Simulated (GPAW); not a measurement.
Write an ASE script for GPAW 26.7.0 that does the following.

```
Task                : single point
Functional          : TPSS
Potentials or basis : GPAW PAW data sets (gpaw-data 1.2.1)
Cutoff              : 800 eV
Basis               : pw
k mesh              : 10 × 10 × 6
Occupations         : fermi-dirac, width 0.05 eV
Spin                : no spin polarisation
Eigensolver         : davidson
Maxiter             : 150
```

The structure of WC lies in WC.xyz:

```xyz
2
Lattice="1.6403461100 -2.1180379000 0.0000000000 1.6403461100 2.1180379000 0.0000000000 0.0000000000 0.0000000000 4.3094211000" Properties=species:S:1:pos:R:3 pbc="T T T"
W      1.6403461100      0.0000000000      2.1547105500
C      0.0000000000      0.0000000000      0.0000000000
```

The cell was built by a generator and needn't be a form met in nature.

The input as run:

run.py

```python
from ase.dft.bandgap import bandgap
from ase.io import read, write
from ase.units import GPa
from gpaw import GPAW, PW

atoms = read('WC.xyz')

calc = GPAW(mode=PW(800),
            xc='MGGA_X_TPSS+MGGA_C_TPSS',
            kpts={'size': (10, 10, 6), 'gamma': True},
            occupations={'name': 'fermi-dirac', 'width': 0.05},
            nbands=19,
            convergence={'density': 1e-05, 'energy': 1e-05},
            eigensolver='davidson',
            maxiter=150,
            txt='gpaw.txt')
atoms.calc = calc
energy = atoms.get_potential_energy()
forces = atoms.get_forces()
stress = atoms.get_stress()
calc.write('gs.gpw')
write('result.traj', atoms)
print(f'Energy: {energy:.6f} eV')
print('Forces (eV/A):')
print(forces.round(4))
print('Stress (GPa):', (stress / GPa).round(3))
print('Fermi level:', round(calc.get_fermi_level(), 4), 'eV')
print(f'Gap: {bandgap(calc)[0]:.4f} eV, direct: {bandgap(calc, direct=True)[0]:.4f} eV')
```

Potentials or basis: GPAW PAW data sets (gpaw-data 1.2.1), pw.

Launch:

```bash
$ OMP_NUM_THREADS=1 python run.py
```

Results of the run:

```yaml
Pressure: -34.9 GPa
Band_gap_on_the_k_mesh: none (metal or under the smearing width)
```

Caveat: the pressure on the cell as given is tens of GPa; the PAW data sets were made with another functional, which shifts forces and pressure a little.

Wall time 4.9 min on 1 thread of Arm Neoverse V1 (shared host), peak memory 0.36 GiB.
